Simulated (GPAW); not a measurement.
Crystal: GaAs.

```
Ga As
1.0
     5.45633    0.00000    0.00000
     0.00000    2.45426    2.07716
     0.00000   -2.45426    2.07716
Ga As
1 1
Direct
  0.00000 0.13801 0.13801
  0.00000 0.69430 0.69430
```

The cell was built by a generator and needn't be a form met in nature.

| Property | Result |
| --- | --- |
| Program | GPAW 26.7.0 |
| Task | relaxation of cell and atoms |
| Functional | PBE |
| Dispersion | D4 |
| Potentials or basis | GPAW PAW data sets (gpaw-data 1.2.1) |
| Cutoff | 600 eV |
| Basis | pw |
| k mesh | 5 × 8 × 8 |
| Occupations | fermi-dirac, width 0.05 eV |
| Spin | no spin polarisation |

At the start: pressure 40.0 GPa; volume 27.82 Å³/atom.

How do energy, volume and symmetry change on relaxing?

Over 33 steps the energy falls by 2359.0 meV/atom and the volume is 19.13 Å³/atom (-31.2 %); space group P4/mmm (No. 123, to 0.05 Å).

The path:
| step | energy change (eV) | largest force (eV/Å) | pressure (GPa) | volume (Å³) |
| --- | --- | --- | --- | --- |
| 1 | 0.0000 | 13.5837 | 40.03 | 55.63 |
| 2 | -3.1896 | 1.8265 | 10.39 | 62.74 |
| 3 | -3.6165 | 0.4952 | 4.04 | 66.18 |
| 4 | -3.7490 | 0.1120 | 1.05 | 68.81 |
| 5 | -3.7677 | 0.0229 | -0.31 | 70.05 |
| 6 | -3.7691 | 0.0100 | -0.50 | 70.11 |
| 7 | -3.7720 | 0.0109 | -0.74 | 69.86 |
| 8 | -3.7789 | 0.0444 | -1.07 | 68.72 |
| 9 | -3.7991 | 0.0962 | -1.55 | 64.68 |
| 10 | -3.8515 | 0.1229 | -1.91 | 59.14 |
| 11 | -3.9344 | 0.1089 | -2.08 | 54.05 |
| 12 | -4.0371 | 0.0285 | -2.27 | 49.44 |
| 13 | -4.1874 | 0.0999 | -2.23 | 45.43 |
| 14 | -4.3223 | 0.0750 | -1.03 | 41.72 |
| 15 | -4.4585 | 0.0821 | 3.41 | 38.46 |
| 16 | -4.4442 | 0.1844 | 10.26 | 36.70 |
| 17 | -4.5944 | 0.1234 | 2.42 | 38.72 |
| 18 | -4.6139 | 0.1097 | 1.17 | 39.27 |
| 19 | -4.6257 | 0.1095 | -0.62 | 40.14 |
| 20 | -4.6290 | 0.1194 | -1.12 | 40.42 |
| 21 | -4.6362 | 0.1330 | -1.80 | 40.83 |
| 22 | -4.6425 | 0.1352 | -2.00 | 40.92 |
| 23 | -4.6534 | 0.1374 | -1.88 | 40.65 |
| 24 | -4.6755 | 0.1719 | -1.19 | 39.76 |
| 25 | -4.6214 | 0.8402 | 5.31 | 36.38 |
| 26 | -4.7026 | 0.1935 | -0.61 | 38.88 |
| 27 | -4.7109 | 0.1626 | -0.20 | 38.48 |
| 28 | -4.7162 | 0.0212 | 0.68 | 37.89 |
| 29 | -4.7173 | 0.0604 | 0.10 | 38.20 |
| 30 | -4.7177 | 0.0336 | 0.12 | 38.18 |
| 31 | -4.7178 | 0.0214 | 0.07 | 38.20 |
| 32 | -4.7179 | 0.0117 | -0.01 | 38.23 |
| 33 | -4.7179 | 0.0025 | -0.07 | 38.26 |

Final structure:
```
Ga As
1.0
     2.55814    0.00000    0.00000
     0.00000    2.73838    2.73121
     0.00000   -2.73838    2.73121
Ga As
1 1
Direct
  0.00000 0.16608 0.16608
  0.00000 0.66623 0.66623
```

Caveat: the real-space grid changes only in steps as the cell moves; the volume moved by over 15 % at a fixed basis, so the end points are rough.

The PBE+D4 cell relaxation behind this (2 atoms in its input) needed 7.2 min (wall time) on one thread of Arm Neoverse V2. The host was shared, so the time is rough.
